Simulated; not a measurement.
Level of theory: DFT PBE, scalar-relativistic, plane waves, PAW. Cutoff 420 eV, Γ-centred meshes of about 0.25 Å⁻¹ or finer for metals and 0.3 Å⁻¹ for insulators (2π included), Gaussian smearing. No spin polarisation.

This relaxed LaZr₄O₃ cell comes from a structure search over trial cells.

```yaml
crystal:
  lattice:
    - [3.32667, 0.00000, 0.00000]
    - [-1.66334, 2.88098, 0.00000]
    - [0.00000, 0.00000, 13.63515]
  atoms:
    - { symbol: La, position: [0.00000, 0.00000, 0.00000] }
    - { symbol: Zr, position: [0.33333, 0.66667, 0.59570] }
    - { symbol: Zr, position: [0.66667, 0.33333, 0.40430] }
    - { symbol: Zr, position: [0.33333, 0.66667, 0.21542] }
    - { symbol: Zr, position: [0.66667, 0.33333, 0.78458] }
    - { symbol: O, position: [0.00000, 0.00000, 0.50000] }
    - { symbol: O, position: [0.33333, 0.66667, 0.87840] }
    - { symbol: O, position: [0.66667, 0.33333, 0.12160] }
```

**Question.** Is it a true minimum?

**Answer.** As far as tested, yes. The phonons on a 3×3×1 q mesh of the computed 8-atom cell show no imaginary mode. (Phonon run: 12×12×4 k mesh, Gaussian smearing of 0.10 eV.) After random moves of the atoms it relaxes back. The optical modes at Γ run from 49 to 394 cm⁻¹. La has 6 O at 2.54 Å, 6 La at 3.33 Å and 6 Zr at 3.51 Å; Zr on its first site has 3 O at 2.32 Å and 12 Zr at 3.21–3.33 Å; around Zr on its second site lie 3 O at 2.31 Å, 9 Zr at 3.21–3.33 Å and 3 La at 3.51 Å; O on a site of symmetry -3m has 6 Zr at 2.32 Å; 1 more site not described.

An odd number of electrons in the primitive cell allows no gap without spin; a larger cell or a magnetic state could open one. Phonons of metals hang on the k mesh and the smearing.

Wall time of the runs, where recorded: PBE cell relaxation (8 atoms), 88 s on one thread; PBE phonon run, 20 min on 3 threads. They ran on Intel Xeon 6975P-C (Granite Rapids). Launch command of the longer: `dft run input.yaml --threads 3 --pin off --max-ram 7680MiB --backend cpu --events-out ev --progress --plain --runs-dir out`. Each time covers all that its run computed. The hosts were shared with other jobs. The program was a development build.
